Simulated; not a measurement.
# Cl started on an O site next to a Ti vacancy in rutile TiO2, 71 atoms, charge −2

Theory: DFT, PBEsol, PAW, plane waves.

Command:

```sh
dft run in.yaml --threads 8 --pin off --max-ram 118750MiB --runs-dir r --events-out ev --progress --plain --backend cuda --devices 0, --max-vram 170GiB
```

The input less its lattice and atoms (starting moments on atoms near the defect: 1 μB in all):

```yaml
crystal:
  symmetry: { detect: false }
kpoints:
  mp_grid: { grid: [1, 1, 1], shift: [0.25, 0.25, 0.25] }
hamiltonian:
  xc: pbesol
total_charge: -2
magnetization:
  spin_polarized: true
scf:
  occupations: { method: fermi_dirac, width: 0.01 }
relax:
  f_tol: 0.03
  max_steps: 80
  escape_saddle: false
  adjacent_minimum: "off"
output:
  forces: true
  eigenvalues: true
  populations: true
  charged_corrections: { epsilon: 100 }
```

Start:

```
Ti O Cl
1.0
     9.18283    0.00000    0.00000
     0.00000    9.18283    0.00000
     0.00000    0.00000    8.81661
Ti O Cl
23 47 1
Cartesian
  9.1795 0.0400 0.0009
  9.1825 0.0243 2.9242
  0.0004 0.0048 5.8421
  9.1798 4.5520 8.8062
  0.0077 4.5868 2.9165
  9.1565 4.5683 5.8654
  4.5855 9.1688 0.0039
  4.5540 9.1590 2.9333
  4.6232 9.1349 5.8938
  4.6004 4.5686 0.0225
  4.5721 4.6345 5.8461
  2.2857 2.2703 1.4892
  2.3139 2.2983 4.4217
  2.2754 2.2947 7.3572
  2.2805 6.8727 1.4735
  2.2806 6.8730 4.3939
  2.2874 6.8909 7.3321
  6.8949 2.3171 1.4641
  6.8939 2.3223 4.4008
  6.8711 2.3124 7.3624
  6.8840 6.8908 1.4509
  6.9160 6.8818 4.3902
  6.8959 6.8760 7.3417
  1.4097 1.4127 8.8059
  1.4375 1.3667 2.9330
  1.4040 1.3854 5.8721
  1.4069 5.9915 0.0106
  1.4114 5.9713 2.9633
  1.3885 5.9640 5.8942
  5.9562 1.3889 0.0017
  5.9418 1.3856 2.9421
  5.9793 1.4127 5.8486
  5.9948 5.9459 8.7923
  5.9921 5.9831 2.9150
  5.9853 5.9776 5.8988
  3.2055 3.1881 8.7997
  3.2048 3.1542 2.9614
  3.1867 3.2047 5.8798
  3.2089 7.7979 0.0125
  3.2013 7.7961 2.9398
  3.1910 7.7922 5.8878
  7.7992 3.1712 0.0254
  7.7739 3.2138 2.9420
  7.7408 3.1822 5.8791
  7.8061 7.7592 8.7717
  7.8044 7.7695 2.9637
  7.7832 7.7464 5.9048
  0.9098 3.6645 1.4317
  0.9075 3.6892 4.3772
  0.9019 3.6980 7.3647
  0.9057 8.2689 1.4746
  0.9086 8.2885 4.3801
  0.9216 8.2591 7.3239
  5.4870 3.7089 1.4926
  5.4801 3.7145 7.3583
  5.4882 8.2982 1.4261
  5.4411 8.2583 4.4229
  5.4945 8.3058 7.3401
  3.6782 0.9153 1.4705
  3.7198 0.9077 4.4395
  3.6969 0.9110 7.3535
  3.6864 5.5225 1.4591
  3.7061 5.5148 4.4207
  3.7194 5.4948 7.3381
  8.2564 0.8838 1.4785
  8.3330 0.9280 4.3707
  8.2960 0.8776 7.3379
  8.3128 5.4881 1.4565
  8.2967 5.5068 4.3790
  8.3043 5.4994 7.3623
  5.4942 3.7057 4.3771
```

Steps:

```
 step  energy less the first (eV)  largest force component (eV/Å)
start                       0.000                           6.165
    1                      -3.418                           2.584
    2                      -4.744                           0.761
    3                      -4.891                           0.260
    4                      -4.940                           0.247
    5                      -4.950                           0.039
    6                      -4.950                           0.037
    7                      -4.951                           0.012
```

End:

```
Ti O Cl
1.0
     9.18283    0.00000    0.00000
     0.00000    9.18283    0.00000
     0.00000    0.00000    8.81661
Ti O Cl
23 47 1
Direct
  0.99156 0.00944 0.00019
  0.01371 0.98591 0.32802
  0.00658 0.99714 0.66959
  0.00024 0.49543 0.99852
  0.99974 0.49688 0.33190
  0.00043 0.50838 0.66558
  0.50470 0.99922 0.99867
  0.50332 0.00096 0.33269
  0.49129 0.99903 0.66585
  0.50166 0.49855 0.02126
  0.48721 0.51755 0.68085
  0.25528 0.25053 0.17053
  0.25277 0.25764 0.49485
  0.24831 0.24918 0.83331
  0.25773 0.74192 0.16801
  0.25564 0.74482 0.49716
  0.24453 0.75472 0.83944
  0.74975 0.25066 0.16989
  0.77059 0.23138 0.50762
  0.74021 0.25830 0.83369
  0.74657 0.74238 0.16961
  0.74457 0.74867 0.49376
  0.75438 0.75493 0.83239
  0.15005 0.15238 0.99700
  0.15184 0.14707 0.33396
  0.15302 0.15030 0.66821
  0.14653 0.65433 0.99889
  0.15085 0.65158 0.33323
  0.14384 0.65618 0.67039
  0.65719 0.14450 0.99649
  0.65911 0.14266 0.33170
  0.65497 0.15008 0.66459
  0.65231 0.65197 0.99944
  0.65487 0.66399 0.33271
  0.65024 0.65357 0.66847
  0.34785 0.34704 0.99967
  0.33374 0.34523 0.33099
  0.34639 0.34984 0.66795
  0.34549 0.85254 0.99874
  0.34806 0.84876 0.33320
  0.34325 0.85610 0.67043
  0.85513 0.34206 0.99589
  0.85805 0.34017 0.33180
  0.84989 0.34494 0.66534
  0.84738 0.84910 0.99778
  0.85199 0.84759 0.33353
  0.84979 0.84713 0.66817
  0.09785 0.40274 0.16454
  0.09705 0.40321 0.50226
  0.09913 0.40426 0.83137
  0.09851 0.90109 0.16028
  0.09945 0.89974 0.50219
  0.09702 0.90215 0.83460
  0.61191 0.38978 0.14669
  0.59759 0.40111 0.83182
  0.59675 0.90107 0.16505
  0.59642 0.90253 0.50199
  0.59562 0.90121 0.83113
  0.40540 0.09897 0.16659
  0.40452 0.10026 0.49764
  0.40512 0.10158 0.83393
  0.39583 0.60423 0.15402
  0.38968 0.60896 0.52680
  0.39670 0.60291 0.84125
  0.90487 0.09430 0.16811
  0.90855 0.09052 0.49789
  0.90247 0.09694 0.82898
  0.90026 0.59410 0.16663
  0.89960 0.59522 0.49780
  0.89801 0.59445 0.83372
  0.59079 0.40656 0.46347
```

Self-consistency was reached.

Time: 13 s of wall time on one NVIDIA GB200 with 8 processor threads, on a host shared with other runs; peak host memory 2 GiB.

(1) How much energy did the relaxation gain, and which atom moved most?

The moment started at 1 μB and ended at 1.0 μB; no other spin state is shown. The program warned that the state may not be the lowest. The one k point has no symmetry partners, which can distort the end along one axis.

Results:

(1) 4.95 eV in 7 steps, from a start with small random displacements; atom 71 (Cl) moved 0.30 Å, the median atom 0.06 Å (drift of the whole cell removed).
